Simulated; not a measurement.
Method: DFT PBE, scalar-relativistic, plane waves, PAW. All cells share a 420 eV cutoff and Γ-centred k meshes spaced about 0.3 Å⁻¹ or finer (0.25 for metals, 2π included). No spin polarisation.

These relaxed cells of Be₂CdSe₃ all derive from the zinc-blende structure, more or less distorted, and differ in how Be and Cd are arranged on its sites.

Cell 1.

Space group P3m1 (No. 156). a = 3.864 Å, b = 3.864 Å, c = 9.770 Å, α = 90.00°, β = 90.00°, γ = 120.00°
| atom | site | symmetry | x | y | z |
| --- | --- | --- | --- | --- | --- |
| Be | 1b | 3m. | 0.3333 | 0.6667 | 0.3515 |
| Be | 1c | 3m. | 0.6667 | 0.3333 | 0.6509 |
| Cd | 1a | 3m. | 0.0000 | 0.0000 | 0.0111 |
| Se | 1c | 3m. | 0.6667 | 0.3333 | 0.8766 |
| Se | 1a | 3m. | 0.0000 | 0.0000 | 0.2804 |
| Se | 1b | 3m. | 0.3333 | 0.6667 | 0.5794 |

Cell 2.

Space group Imm2 (No. 44). a = 3.829 Å, b = 11.623 Å, c = 5.587 Å, α = 90.00°, β = 90.00°, γ = 90.00°
```json
{"atom": "Be", "site": "4d", "symmetry": "m..", "x": "0.0000", "y": "0.3282", "z": "0.0011"}
{"atom": "Cd", "site": "2a", "symmetry": "mm2", "x": "0.0000", "y": "0.0000", "z": "0.0080"}
{"atom": "Se", "site": "2b", "symmetry": "mm2", "x": "0.5000", "y": "0.0000", "z": "0.6819"}
{"atom": "Se", "site": "4d", "symmetry": "m..", "x": "0.0000", "y": "0.1879", "z": "0.2789"}
```

Cell 3.

Space group I-4m2 (No. 119). a = 3.831 Å, b = 3.831 Å, c = 17.110 Å, α = 90.00°, β = 90.00°, γ = 90.00°
```tsv
atom	site	symmetry	x	y	z
Be	4e	2mm.	0.0000	0.0000	0.3233
Cd	2a	-4m2	0.0000	0.0000	0.0000
Se	2d	-4m2	0.5000	0.0000	0.2500
Se	4f	2mm.	0.0000	0.5000	0.1058
```

Question: Rank the orderings by energy per atom.

Answer: Cell 2 (Imm2) is lowest; cell 3 (I-4m2) lies 25 meV/atom higher and cell 1 (P3m1) lies 70 meV/atom higher. Cell 2, 20.7 Å³/atom, gap 2.00 eV on its mesh: Be is surrounded by 4 Se at 2.24–2.29 Å; around Cd lie 4 Se at 2.64–2.66 Å; Se on a site of symmetry mm2 is surrounded by 2 Be at 2.24 Å and 2 Cd at 2.64 Å; Se on a site of symmetry m is surrounded by 3 Be at 2.25–2.29 Å and 1 Cd at 2.66 Å. Cell 3, 20.9 Å³/atom, gap 1.89 eV on its mesh: around Be lie 4 Se at 2.27–2.29 Å; Cd is surrounded by 4 Se at 2.64 Å; around Se on a site of symmetry -4m2 lie 4 Be at 2.29 Å; Se on a site of symmetry 2mm has 2 Be at 2.27 Å and 2 Cd at 2.64 Å. Cell 1, 21.1 Å³/atom, gap 1.44 eV on its mesh: Be on its first site has 4 Se at 2.23–2.34 Å; around Be on its second site lie 4 Se at 2.21–2.34 Å; around Cd lie 4 Se at 2.59–2.63 Å; Se on its first site is surrounded by 1 Be at 2.21 Å and 3 Cd at 2.59 Å; 2 more sites not described. Another cell of the search lies lower still, by 16 meV/atom.

Kohn–Sham gaps at this level usually fall short of measured ones. With atoms moved at random, cell 3 came back. Cell 1 and cell 2 had no clear such test and can be saddle points. Other orderings may lie lower. Some structure types and database cells were kept out of the candidates from the start, so a known form may be missing.

Run times: 4 of the runs behind this (PBE cell relaxation; inputs of 6 to 12 atoms) took 3.4 to 8.3 min of wall time each, on one thread of Arm Neoverse V1. Launch command: `dft run input.yaml --threads 1 --pin off --max-ram 2560MiB --backend cpu --events-out ev --progress --plain --runs-dir out`. The hosts were shared, and the program was a development build.
